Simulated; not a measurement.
SnI2 in the 3R-MoS2 structure, relaxed with r2SCAN+rVV10, was run in a plane-wave code under altered settings. All numbers are computed, without spin polarisation but where a row says otherwise.

```
Sn I
1.0
     2.15671    1.24518    7.43193
    -2.15671    1.24518    7.43193
     0.00000   -2.49036    7.43193
Sn I
1 2
Direct
  0.00000 0.00000 0.00000
  0.42433 0.42433 0.42433
  0.24234 0.24234 0.24234
```

The base run's other keys:
```yaml
kpoints:
  mp_grid: { grid: [4, 4, 4] }
hamiltonian:
  xc: hse06
scf:
  occupations: { method: fixed }
  n_extra_bands: 4
```

It takes 18 iterations with 2311 plane waves at 420 eV and 13 k points, and leaves a mean stress of +0.70 GPa. The gap over this mesh is 2.271 eV. It ran on 4 threads of Arm Neoverse N1, with other jobs on the host.

Outcomes, with energy and stress as changes against the base:
```csv
setting,outcome,ΔF (meV/atom),Δ mean stress (GPa),gap on the mesh (eV),iterations,wall time
hamiltonian.xc: cam_b3lyp,converged,–,+1.1,4.701,21,86 s
scf.exx.ecutfock_ratio: 2,converged,+0.4,0.0,2.271,18,75 s
```
A dash marks a value that wasn't obtained or can't be compared. Stress is positive in compression. The base took 73 s.

- hamiltonian.xc: cam_b3lyp. The mean stress moves by +1.1 GPa and the gap on the mesh by +2.429 eV (to 4.701). It's another functional on the same cell, so totals aren't comparable.

Within 1 meV an atom, 0.1 GPa and 0.005 eV of the base stay: scf.exx.ecutfock_ratio: 2.

No spin-orbit coupling is included; it can move band edges with weight on the heavy atoms by tenths of an eV.

The program warns that its thresholds are loose for a hybrid's stress.
